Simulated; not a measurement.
**What DFT gives for B3As2**

```
As B
1.0
     4.84032    2.82847   -0.01071
    -1.60505    2.81394   -0.00620
    -0.00240   -0.00902    3.38085
As B
2 3
Direct
  0.99832 0.96356 0.99296
  0.49348 0.48638 0.97269
  0.14926 0.50213 0.47811
  0.33879 0.94000 0.49071
  0.85155 0.51818 0.52571
```

Single point with PBEsol, spin-orbit coupling. Cutoff 420 eV, PAW datasets, 3×6×5 (shifted by 0.5, 0.5, 0 steps) k mesh, fermi-dirac filling (width 0.1 eV).

The state carries no moments; the state need not be the lowest.

Charges: Bader charges in e: B -0.23 to -0.13, As +0.27 to +0.30. In the mean As gives up most and B takes most, against the order of Pauling's electronegativities.
Forces: The largest is on As2: 1.56 eV/Å, components (1.32, 0.78, -0.30). It makes 102° with the line to a nearest neighbour, B4 at 2.36 Å.
Electronic structure: It is a metal, with about 2.3 states/eV a cell as the mean within 0.25 eV of the Fermi level, mostly B p (44 %), As p (33 %) and B s (12 %).
Stress: The pressure is -6.0 GPa (compression positive), so with the atoms held at these fractions the cell would first shrink; the forces are large, so a full relaxation may end otherwise. The principal stresses -10.3, -4.9, -2.9 GPa differ, so its shape would change too.

Origin: a cell with a point defect, so it need not be a known compound. Caveats: the k mesh is coarse if the cell is a metal; atoms or cell far from equilibrium.

Timing: the run behind this (5 atoms in its input) took 38 s (wall time) on 2 threads (processor not recorded). The program was a development build.
